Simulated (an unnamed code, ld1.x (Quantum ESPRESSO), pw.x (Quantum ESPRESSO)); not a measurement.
**From atom to crystal: PAW potential for As**

As, PAW, made with ld1.x (Quantum ESPRESSO) 7.5 (PBE, scalar-relativistic). Core [Ar] 3d10, reference 4s1.75 4p3.25. Waves: 4s (bound): rcut 1.45, rcutus 1.65 bohr; 4s channel at 1 Ry: rcut 1.45, rcutus 1.65 bohr; 4p (bound): rcut 1.35, rcutus 1.85 bohr; 4p channel at 1.75 Ry: rcut 1.35, rcutus 1.85 bohr; 4d channel at 0.35 Ry: rcut 1.55, rcutus 1.85 bohr. Local part: all-electron potential smoothed inside 1.40 bohr (lloc = -1). Core correction: Bessel-smoothed model core inside 1.05 bohr. Augmentation charge: PSQ, inside the norm-conserving radii.

Atomic tests: cutoffs needed: 12 Ry and 21 Ry (the cutoffs (Ry, on a coarse ladder) from which the occupation-weighted sum of valence levels, in a spherical-Bessel basis at the reference potential, stays within 10 and 1 mRy of its value at 400 Ry); ghost test: no extra level below or beside the all-electron valence levels (s, p, d, f tested) (spherical-Bessel basis up to 400 Ry, 20 bohr box); largest excitation error: -29 meV (all-electron minus pseudo) for 4s2 4p1, out of 7 test configurations.

Crystal test: diamond As in pw.x 7.5, no spin, 8³ k-points, Fermi–Dirac smearing 0.01 Ry, cutoffs 40/320 Ry. The reference is all-electron LAPW (unnamed code) with the same functional, mesh and smearing; V0 and B0 come from Birch–Murnaghan fits to the pressures at five volumes. Errors are pseudo minus all-electron; Δ is the rms difference of the E(V) curves that follow from these fits, minima aligned, over ±6 % about the mean V0. Mesh and smearing are coarse, so the numbers serve the comparison and aren't converged zero-temperature values; the lattice is a test structure that the element need not adopt.

All-electron: a0 = 6.120 Å (V0 = 28.65 Å³/atom), B0 = 46.1 GPa.

Question: How far does the potential miss the all-electron equation of state?

Answer: mean pressure error (GPa): -0.25; a0 (Å): 6.109; a0 error (%): -0.18; B0 error (%): +0.6; Δ (meV/atom): 1.5.

```tsv
V (Å³/atom)	P all-electron (GPa)	P pseudo (GPa)
27.211	2.62	2.34
27.927	1.24	0.98
28.643	0.02	-0.23
29.359	-1.07	-1.30
30.075	-2.04	-2.26
```

Question: At the middle volume, how do free energy and pressure move when the wave cutoff is lowered (ecutrho held at 320 Ry)?

Answer:

| cutoff (Ry) | shift of F (meV/atom) | shift of P (GPa) |
| --- | --- | --- |
| 18 | +14.6 | -0.05 |
| 24 | +7.0 | -0.10 |
| 32 | +0.4 | -0.01 |

The run at the middle volume (29 k-points, 7 iterations) took about 14 s on one core of a shared host (Neoverse-V1, 64 threads, 251 GiB, load 32).
